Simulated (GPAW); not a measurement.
A calculation with GPAW 26.7.0 of FeB (ASE script, structure typed inline):

Contents of run.py:

```python
from ase import Atoms
from ase.dft.bandgap import bandgap
from ase.io import write
from ase.units import Bohr, GPa
from gpaw import GPAW, PW
from gpaw.elf import elf_from_dft_calculation

atoms = Atoms(['Fe', 'B'],
              cell=[[2.48447, 0.0, 0.0],
                    [0.0, 2.48447, 0.0],
                    [0.0, 0.0, 2.48447]],
              scaled_positions=[[0.0, 0.0, 0.0],
                                [0.5, 0.5, 0.5]],
              pbc=True)
atoms.set_initial_magnetic_moments([3.0, 0.0])

calc = GPAW(mode=PW(800),
            xc='PBE',
            kpts={'size': (11, 11, 11), 'gamma': True},
            occupations={'name': 'fermi-dirac', 'width': 0.05},
            nbands=15,
            convergence={'density': 1e-05, 'energy': 1e-05},
            maxiter=150,
            txt='gpaw.txt')
atoms.calc = calc
energy = atoms.get_potential_energy()
forces = atoms.get_forces()
stress = atoms.get_stress()
calc.write('gs.gpw')
write('result.traj', atoms)
print(f'Energy: {energy:.6f} eV')
print('Forces (eV/A):')
print(forces.round(4))
print('Stress (GPa):', (stress / GPa).round(3))
print('Moments:', calc.get_magnetic_moments().round(3))
print('Fermi level:', round(calc.get_fermi_level(), 4), 'eV')
print(f'Gap: {bandgap(calc)[0]:.4f} eV, direct: {bandgap(calc, direct=True)[0]:.4f} eV')

# fields on the real-space grid
write('density.cube', atoms, data=calc.get_pseudo_density() * Bohr**3)
write('potential.cube', atoms, data=calc.get_electrostatic_potential())
write('spin.cube', atoms, data=(calc.get_pseudo_density(spin=0) - calc.get_pseudo_density(spin=1)) * Bohr**3)
write('elf.cube', atoms, data=elf_from_dft_calculation(calc).data)
```

Potentials or basis: GPAW PAW data sets (gpaw-data 1.2.1), pw.

Launch:

```console
$ OMP_NUM_THREADS=1 python run.py
```

The cell was built by a generator and needn't be a form met in nature.

Problem. Write the same calculation in another form: native input, structure from a P1 CIF.

Solution. As run:

run.py

```python
from ase.io import read
from gpaw import PW
from gpaw.dft import DFT

atoms = read('FeB.cif')
atoms.set_initial_magnetic_moments([3.0, 0.0])

dft = DFT(atoms,
          mode=PW(800),
          xc='PBE',
          kpts={'size': (11, 11, 11), 'gamma': True},
          occupations={'name': 'fermi-dirac', 'width': 0.05},
          nbands=15,
          convergence={'density': 1e-05, 'energy': 1e-05},
          maxiter=150,
          txt='gpaw.txt')
print(f'Energy: {dft.calculate_energy():.6f} eV')
print('Forces (eV/A):')
print(dft.calculate_forces().round(4))
print('Stress (eV/A^3):', dft.calculate_stress().round(6))
print('Moments:', dft.magmoms()[1].round(3))
dft.write_gpw_file('gs.gpw')
```

File FeB.cif:

```cif
data_FeB
_cell_length_a 2.48447000
_cell_length_b 2.48447000
_cell_length_c 2.48447000
_cell_angle_alpha 90.00000000
_cell_angle_beta 90.00000000
_cell_angle_gamma 90.00000000
_space_group_name_H-M_alt 'P1'
_space_group_name_Hall 'P 1'
_space_group_IT_number 1
loop_
_space_group_symop_operation_xyz
'x,y,z'
loop_
_atom_site_label
_atom_site_type_symbol
_atom_site_symmetry_multiplicity
_atom_site_Wyckoff_symbol
_atom_site_fract_x
_atom_site_fract_y
_atom_site_fract_z
_atom_site_occupancy
Fe1 Fe 1 a 0.0000000000 0.0000000000 0.0000000000 1
B1 B 1 a 0.5000000000 0.5000000000 0.5000000000 1
```

Potentials or basis: GPAW PAW data sets (gpaw-data 1.2.1), pw.

Command:

```console
$ OMP_NUM_THREADS=1 python run.py
```

Both were run:

|  | ASE script, structure typed inline | native input, structure from a P1 CIF |
| --- | --- | --- |
| Pressure | 3.2 GPa | 3.2 GPa |
| Band gap on the k mesh | none (metal or under the smearing width) | none (metal or under the smearing width) |
| Net moment | 0.00 μB per cell | 0.00 μB per cell |

Keys that steer only the numerical path or the files written may differ.

Caveat: the starting moments collapsed, and a magnetic state may lie lower.

Of two timed runs behind this (PBE single point; inputs of 2 atoms), the shorter needed 45 s of wall time and the longer 46 s, on one thread of Arm Neoverse V2. The hosts were shared, so the times are rough.
